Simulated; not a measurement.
The calculation used an electronic-structure code, DFT PBE, scalar-relativistic, plane waves, PAW. All cells share a 420 eV cutoff and Γ-centred k meshes spaced at most about 0.3 Å⁻¹ (about 0.25 or finer for metals, 2π included). No spin polarisation.

Temperature and zero-point effects are left out.

Compare these two cells of Ta₃AlN₄, each relaxed at this level.

A.

```xyz
8
Lattice="2.9108 0.0000 0.0000 -1.4554 2.5208 0.0000 0.0000 0.0000 11.2822" Properties=species:S:1:pos:R:3 pbc="T T T"
Ta    0.0000    0.0000    5.6411
Ta    0.0000    0.0000    2.6818
Ta    0.0000    0.0000    8.6004
Al    0.0000    0.0000    0.0000
N     0.0000    1.6805    1.1769
N     0.0000    1.6805    7.0999
N     1.4554    0.8403    4.1823
N     1.4554    0.8403   10.1053
```

B.

```xyz
8
Lattice="3.0808 0.0000 0.0000 0.0000 3.0808 0.0000 0.0000 0.0000 8.7453" Properties=species:S:1:pos:R:3 pbc="T T T"
Ta    0.0000    0.0000    6.6077
Ta    1.5404    1.5404    0.0000
Ta    0.0000    0.0000    2.1376
Al    1.5404    1.5404    4.3726
N     0.0000    0.0000    0.0000
N     1.5404    1.5404    2.3684
N     0.0000    0.0000    4.3726
N     1.5404    1.5404    6.3769
```

Question: Which form is favoured at zero pressure, and by what margin per atom?

Answer: A is lower, by 80 meV/atom. A has space group P-3m1 (No. 164), 10.3 Å³/atom and no gap on its mesh; B has Ta and Al ordered on rock salt sites, space group P4/mmm (No. 123), 10.4 Å³/atom and no gap. Counting N atoms around Al and Ta (those within 1.25 times the shortest such distance or 1.15 times the sum of covalent radii, 1.27 where that leaves under three), A and B both have Ta 6, Al 6. Both come from invented guesses. The lowest form computed isn't among them: it has Ta and Al ordered on tungsten carbide sites, space group P-6m2 (No. 187), 10.5 Å³/atom and lies 53 meV/atom below the best shown.

These runs have no spin–orbit coupling, which can matter for Ta. Cells relaxed within their symmetry can be saddle points. Some types were kept out of the candidates beforehand, so the set may lack a known form.
